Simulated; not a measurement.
Computed with DFT PBE, scalar-relativistic, plane waves, PAW. All cells share a 420 eV cutoff and Γ-centred k meshes spaced at most about 0.3 Å⁻¹ (about 0.25 or finer for metals, 2π included). No spin polarisation.

Temperature and zero-point effects are left out.

Question: Order these relaxed structures of Lu2Pd2Pb by energy, lowest first, with the energy over the lowest of them.
A.

```
CELL_PARAMETERS angstrom
-1.84363 1.84363 8.03104
1.84363 -1.84363 8.03104
1.84363 1.84363 -8.03104
ATOMIC_POSITIONS crystal
Lu 0.62402 0.62402 0.00000
Lu 0.37598 0.37598 0.00000
Pd 0.20022 0.20022 0.00000
Pd 0.79978 0.79978 0.00000
Pb 0.00000 0.00000 0.00000
```

B.

```
CELL_PARAMETERS angstrom
4.81934 0.00000 0.00000
-2.40967 4.17367 0.00000
0.00000 0.00000 5.91537
ATOMIC_POSITIONS crystal
Lu 0.33333 0.66667 0.31699
Lu 0.66667 0.33333 0.68301
Pd 0.33333 0.66667 0.79777
Pd 0.66667 0.33333 0.20223
Pb 0.00000 0.00000 0.00000
```

C.

```
CELL_PARAMETERS angstrom
7.81663 0.00000 0.00000
0.00000 7.81663 0.00000
0.00000 0.00000 3.58524
ATOMIC_POSITIONS crystal
Lu 0.16877 0.66877 0.50000
Lu 0.33123 0.16877 0.50000
Lu 0.83123 0.33123 0.50000
Lu 0.66877 0.83123 0.50000
Pd 0.37365 0.87365 0.00000
Pd 0.12635 0.37365 0.00000
Pd 0.62635 0.12635 0.00000
Pd 0.87365 0.62635 0.00000
Pb 0.00000 0.00000 0.00000
Pb 0.50000 0.50000 0.00000
```

Answer: C (0 meV/atom), A (85 meV/atom), B (203 meV/atom). Forms: C P4/mbm; A I4/mmm; B P-3m1. Counting all near atoms (those within 1.25 times the shortest distance at each site; a plus sign parts nearer from farther groups): C has Lu 6+6, Pd 9, Pb 4+10; A has Lu 5+4, Pd 10, Pb 10+4; B has Lu 11, Pd 8, Pb 6+6. Origin: A and B, invented; C, reached from a Materials Project cell, among other starts.

Spin–orbit coupling, which can matter for Pb, is left out. Cells relaxed within their symmetry can be saddle points. Some candidate types were left out of the draw beforehand, so a known form may be missing.
